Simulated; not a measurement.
**Deforming YbN**

```
CELL_PARAMETERS angstrom
0.00000 2.40047 2.40047
2.40047 0.00000 2.40047
2.40047 2.40047 0.00000
ATOMIC_POSITIONS crystal
Yb 0.00000 0.00000 0.00000
N 0.50000 0.50000 0.50000
```

Atom numbers follow the list: Yb1, N2.

The conventional cell has a = 4.801 Å, b = 4.801 Å, c = 4.801 Å, α = 90.00°, β = 90.00°, γ = 90.00°. Yb (atom 1) is surrounded by 6 N at 2.40 Å. Around N (atom 2) lie 6 Yb at 2.40 Å.

The structure comes from a relaxation in the same program, started in the rocksalt type, and has space group Fm-3m. Whether it is a known phase or the ground state wasn't checked.

Where the f shell is localised, expect the real compound to differ from this run without U.

Spin–orbit coupling is left out, though it moves levels of the heavy atoms by tenths of an eV or more.

The calculation used an electronic-structure code, DFT, PBE, all-electron LAPW, scalar-relativistic.

Settings: a Γ-centred 14×14×14 k mesh, Fermi–Dirac smearing of 0.08 eV, basis error target 0.25 meV/atom, no spin polarisation.

The unchanged cell is at 0.03 GPa.

In a metal, stresses and small energies carry noise from the k mesh.

x, y and z are the Cartesian axes of the cell as listed; fractional coordinates follow a strain, and an engineering shear is twice the off-diagonal strain component.

(1) One change gave: energy change +4 meV/atom; stress change (xx, yy, zz, yz, xz, xy) 0.08, 0.08, -0.05, 0.00, 0.00, -3.24 GPa, compression positive. Which change was it?
A. xy engineering shear strain of +2 %
B. atom 1 (Yb) moved by (0.0500, 0.0000, 0.0000) Å
C. xy engineering shear strain of +3 %

Answers

(1) C. For xy engineering shear strain of +2 %: energy change +2 meV/atom; stress change (xx, yy, zz, yz, xz, xy) 0.04, 0.04, -0.02, 0.00, 0.00, -2.16 GPa, compression positive. For atom 1 (Yb) moved by (0.0500, 0.0000, 0.0000) Å: energy change +2 meV/atom; stress change (xx, yy, zz, yz, xz, xy) 0.40, -0.05, -0.05, 0.00, 0.00, 0.00 GPa, compression positive; change of the force on Yb1 (-0.197, 0.000, 0.000) eV/Å.

Timing: 4 timed runs behind this (inputs of 2 atoms) took 56 s to 3.3 min of wall time each, on one thread of Arm Neoverse V2. Launch command: `dft run input.yaml --threads 1 --pin off --max-ram 2048MiB --backend cpu --events-out ev --progress --plain --runs-dir out`. The hosts were shared, so the times are rough. The program was a development build.
